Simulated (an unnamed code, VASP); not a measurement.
# Two plane-wave programs on MgZn2O3

INCAR

```
ALGO = Normal
EDIFF = 1E-7
ENCUT = 520
GGA = PE
ISIF = 2
ISMEAR = 0
LASPH = True
LCHARG = False
LREAL = False
LWAVE = False
NBANDS = 56
NELM = 80
PREC = Accurate
SIGMA = 0.1
```

KPOINTS

```
k-points
0
Gamma
  6 6 1
```

File POSCAR:

```
MgZn2O3
1.0
    3.2813832200      0.0000000000      0.0000000000
   -1.6406916100      2.8417612300      0.0000000000
    0.0000000000      0.0000000000     15.7650667900
Mg Zn O
2 4 6
Direct
    0.3333333300      0.6666666700      0.3333333300
    0.6666666700      0.3333333300      0.8333333300
    0.3333333300      0.6666666700      0.0000000000
    0.3333333300      0.6666666700      0.6666666700
    0.6666666700      0.3333333300      0.1666666700
    0.6666666700      0.3333333300      0.5000000000
    0.3333333300      0.6666666700      0.1273666600
    0.3333333300      0.6666666700      0.4607000000
    0.3333333300      0.6666666700      0.7940333300
    0.6666666700      0.3333333300      0.2940333300
    0.6666666700      0.3333333300      0.6273666600
    0.6666666700      0.3333333300      0.9607000000
```

Input for the unnamed code:

```yaml
crystal:
  lattice:
    - [3.28138322, 0.0, 0.0]
    - [-1.64069161, 2.84176123, 0.0]
    - [0.0, 0.0, 15.76506679]
  atoms:
    - { symbol: Mg, position: [0.33333333, 0.66666667, 0.33333333] }
    - { symbol: Mg, position: [0.66666667, 0.33333333, 0.83333333] }
    - { symbol: Zn, position: [0.33333333, 0.66666667, 0.0] }
    - { symbol: Zn, position: [0.33333333, 0.66666667, 0.66666667] }
    - { symbol: Zn, position: [0.66666667, 0.33333333, 0.16666667] }
    - { symbol: Zn, position: [0.66666667, 0.33333333, 0.5] }
    - { symbol: O, position: [0.33333333, 0.66666667, 0.12736666] }
    - { symbol: O, position: [0.33333333, 0.66666667, 0.4607] }
    - { symbol: O, position: [0.33333333, 0.66666667, 0.79403333] }
    - { symbol: O, position: [0.66666667, 0.33333333, 0.29403333] }
    - { symbol: O, position: [0.66666667, 0.33333333, 0.62736666] }
    - { symbol: O, position: [0.66666667, 0.33333333, 0.9607] }
basis:
  ecutwfc: 420
kpoints:
  mp_grid: { grid: [6, 6, 1] }
hamiltonian:
  xc: pbe
scf:
  occupations: { method: gaussian, width: 0.1 }
  lower_state_search: "off"
output:
  forces: true
  stress: true
  eigenvalues: true
```

Alike in both runs: task single point; functional PBE; k mesh 6 × 6 × 1; occupations gaussian, width 0.1 eV; no spin polarisation.

|  | VASP | unnamed code |
| --- | --- | --- |
| version | VASP 6.6.1 | unnamed code |
| potentials or method | VASP PAW PBE potentials, release 64 (Mg, Zn, O) | scalar-relativistic, plane waves, PAW |
| plane-wave cutoff (eV) | 520 | 420 |
| valence electrons in the cell | 88 | 104 |

|  | VASP | unnamed code | unnamed code less VASP |
| --- | --- | --- | --- |
| gap on the k mesh at the Fermi level (eV) | 1.31 | 1.33 | +0.017 |
| least direct gap on the mesh (eV) | 1.31 | 1.33 | +0.017 |
| pressure (GPa) | 0.9 | 0.4 | -0.47 |
| largest component of the traceless stress (GPa) | 0.69 | 0.67 | -0.019 |
| rms of the force components (eV/Å) | 0.134 | 0.117 | -0.0167 |

Atom by atom the forces differ by 0.022 eV/Å (rms over components). The functional is the same, so the differences come from potentials, cutoffs and numerics. The two sets of potentials don't hold the same shells in valence.

PBE gaps usually lie below the measured ones, often by a third to a half.

How long it took:

- unnamed code: 11 s of wall time on 1 thread of an Intel Xeon at 2.5 GHz (Skylake/Cascade Lake), started by `dft run input.yaml --threads 1 --pin off --max-ram 2560MiB --backend cpu --events-out ev --progress --plain --runs-dir out`.

Each run was timed once on a shared host, so it is rough. A run may also have computed things that aren't shown. The unnamed code was a development build.
